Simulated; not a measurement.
**CuO: projected density of states with LDA+U**

Crystal: CuO.

```
Cu O
1.0
     3.17953    0.00000    0.00000
    -1.58977    2.75356    0.00000
     0.00000    0.00000    4.43149
Cu O
2 2
Cartesian
  0.0000 0.0000 0.0000
  0.0000 0.0000 2.2157
  0.0000 1.8357 1.1079
  1.5898 0.9179 3.3236
```

Measurements of this composition are mostly on another form, of space group No. 15.

```
Program             : unnamed code
Task                : projected density of states
Functional          : LDA
Potentials or basis : built-in PAW
Cutoff              : 420 eV (not typed: the program's choice for these potentials)
k mesh              : 10 × 10 × 6
Occupations         : fermi-dirac, width 0.05 eV
Spin                : no spin polarisation
Hubbard terms       : Cu d U = 6 eV
Hubbard projectors  : ortho-atomic (the default)
Double counting     : fll (the default)
```

```yaml
Pressure: -6.5 GPa
Band_gap_on_the_k_mesh: none (metal or under the smearing width)
Density_of_states_at_the_Fermi_level: 3.35 states/eV per cell
```

Stress tensor (GPa, compression positive):
```
-19.53   0.00   0.00
  0.00 -19.53   0.00
  0.00   0.00  19.67
```

Levels at points of the mesh, in eV from the Fermi level:
```csv
k point,band 22,band 23,band 24,band 25,band 26,band 27,band 28,band 29
"(0.00, 0.00, 0.00)",-1.97,-1.07,-0.81,0.62,0.62,2.18,5.87,12.03
"(0.00, 0.00, -0.50)",-2.63,-0.15,-0.15,-0.15,-0.15,4.87,4.87,14.67
"(0.00, -0.50, 0.00)",-2.49,-2.45,-2.43,0.30,0.57,7.40,7.48,10.52
"(0.00, -0.50, -0.50)",-2.83,-0.65,-0.65,-0.59,-0.59,6.67,6.67,10.76
```

States per cell in windows of 1 eV (zero at the Fermi level; states under -8 eV left out):
| from (eV) | total | Cu 3d | O 2p | Cu 4s | O 2s |
| --- | --- | --- | --- | --- | --- |
| -8.0 | 0.10 | 0.04 | 0.04 | 0.02 | 0.00 |
| -7.0 | 2.44 | 1.02 | 1.15 | 0.23 | 0.02 |
| -6.0 | 4.76 | 2.98 | 1.61 | 0.13 | 0.02 |
| -5.0 | 5.21 | 3.30 | 1.78 | 0.06 | 0.03 |
| -4.0 | 6.46 | 5.52 | 0.83 | 0.07 | 0.02 |
| -3.0 | 4.85 | 3.53 | 1.11 | 0.09 | 0.08 |
| -2.0 | 3.57 | 1.73 | 1.64 | 0.07 | 0.09 |
| -1.0 | 2.70 | 0.98 | 1.63 | 0.02 | 0.03 |
| 0.0 | 1.90 | 0.64 | 1.23 | 0.01 | 0.00 |
| 1.0 | 0.00 | 0.00 | 0.00 | 0.00 | 0.00 |
| 2.0 | 0.03 | 0.00 | 0.00 | 0.01 | 0.01 |
| 3.0 | 0.10 | 0.00 | 0.02 | 0.05 | 0.03 |
| 4.0 | 0.23 | 0.00 | 0.05 | 0.12 | 0.04 |
| 5.0 | 0.48 | 0.01 | 0.11 | 0.28 | 0.05 |
| 6.0 | 1.22 | 0.01 | 0.22 | 0.71 | 0.06 |
| 7.0 | 1.42 | 0.01 | 0.24 | 0.83 | 0.02 |

Eigenvalues of the final occupation matrices:
```csv
site,spin,trace,eigenvalues
site 1,1,4.81,0.91 0.91 0.99 1.00 1.00
site 2,1,4.81,0.91 0.91 0.99 1.00 1.00
```

Wall time 6.8 s on 2 threads of Arm Neoverse V2 (shared host), peak memory 0.37 GiB.

Caveat: the pressure holds a Pulay correction of +1.0 GPa for the finite cutoff; the run has no spin polarisation; U without spin polarisation on a metal has little footing; the PAW data sets come from PBE, with cores solved anew for the run's functional, which leaves a small shift of forces and pressure.
